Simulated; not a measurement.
CsH in the rocksalt structure (r2SCAN geometry), in the program:

```cif
data_structure
_symmetry_space_group_name_H-M 'P 1'
_symmetry_Int_Tables_number 1
_cell_length_a 4.5103
_cell_length_b 4.5103
_cell_length_c 4.5103
_cell_angle_alpha 60.000
_cell_angle_beta 60.000
_cell_angle_gamma 60.000
_cell_volume 64.88
loop_
_atom_site_label
_atom_site_type_symbol
_atom_site_fract_x
_atom_site_fract_y
_atom_site_fract_z
_atom_site_occupancy
Cs1 Cs 0.00000 0.00000 0.00000 1
H1 H 0.50000 0.50000 0.50000 1
```

G0W0@PBE with 355 empty bands, a screening cutoff of 180 eV and a 4×4×4 mesh (PAW, contour deformation) gives 4.216 eV over the mesh points, from a PBE gap of 2.330 eV; it sums over 360 bands with 339 plane waves in the screening and a wave cutoff of 420 eV. No extrapolation in bands, cutoff or mesh was made for G0W0. Spin-unpolarised throughout; all numbers are computed.

Problem. Estimate the gap with starting point PBE0.

Solution. 5.106 eV (+0.890 eV), from a Kohn-Sham gap of 3.974 eV.

Problem. Estimate the gap with starting point HSE06.

Solution. 4.837 eV (+0.621 eV), from a Kohn-Sham gap of 3.260 eV.

Spin-orbit coupling is left out.

Cost: 3 timed runs behind this (inputs of 2 atoms) needed 25 to 64 s of wall time each, on one NVIDIA H100 GPU, with 2 threads of AMD EPYC 7R13 (Zen 3). The hosts were shared, and the program was a development build.
